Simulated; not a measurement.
Theory: DFT PBE, scalar-relativistic, plane waves, PAW. All cells share a 420 eV cutoff and Γ-centred k meshes spaced at most about 0.3 Å⁻¹ (about 0.25 or finer for metals, 2π included). No spin polarisation.

These are static total energies at zero pressure.

Compare these two cells of Bi₂O, each relaxed at this level.

A.

```cif
data_structure
_symmetry_space_group_name_H-M 'P3_221'
_symmetry_Int_Tables_number 154
_cell_length_a 8.0378
_cell_length_b 8.0378
_cell_length_c 4.7487
_cell_angle_alpha 90.000
_cell_angle_beta 90.000
_cell_angle_gamma 120.000
_cell_volume 265.69
loop_
_atom_site_label
_atom_site_type_symbol
_atom_site_symmetry_multiplicity
_atom_site_Wyckoff_symbol
_atom_site_fract_x
_atom_site_fract_y
_atom_site_fract_z
_atom_site_occupancy
Bi1 Bi 6 c 0.45161 0.25162 0.28256 1
O1 O 3 a 0.51123 0.00000 0.66667 1
```

B.

```cif
data_structure
_symmetry_space_group_name_H-M 'Pnnm'
_symmetry_Int_Tables_number 58
_cell_length_a 5.9057
_cell_length_b 6.9930
_cell_length_c 3.3899
_cell_angle_alpha 90.000
_cell_angle_beta 90.000
_cell_angle_gamma 90.000
_cell_volume 140.00
loop_
_atom_site_label
_atom_site_type_symbol
_atom_site_symmetry_multiplicity
_atom_site_Wyckoff_symbol
_atom_site_fract_x
_atom_site_fract_y
_atom_site_fract_z
_atom_site_occupancy
Bi1 Bi 4 g 0.17864 0.28335 0.00000 1
O1 O 2 a 0.00000 0.00000 0.00000 1
```

**Question.** Which would you expect to be lower, and how large is the difference?

**Answer.** A is lower, by 108 meV/atom. A has space group P3_221 (No. 154), 29.5 Å³/atom and a gap of 0.13 eV on its mesh; B has space group Pnnm (No. 58), 23.3 Å³/atom and no gap. Counting O atoms around Bi (those within 1.25 times the shortest such distance or 1.15 times the sum of covalent radii), A and B both have Bi 1. The lower one is the more open, so pressure narrows the difference. Both come from invented guesses.

Spin–orbit coupling, which can matter for Bi, is left out. Kohn–Sham gaps at this level usually fall short of measured ones. The missing spin–orbit coupling can work the other way here. Cells relaxed within their symmetry can be saddle points.
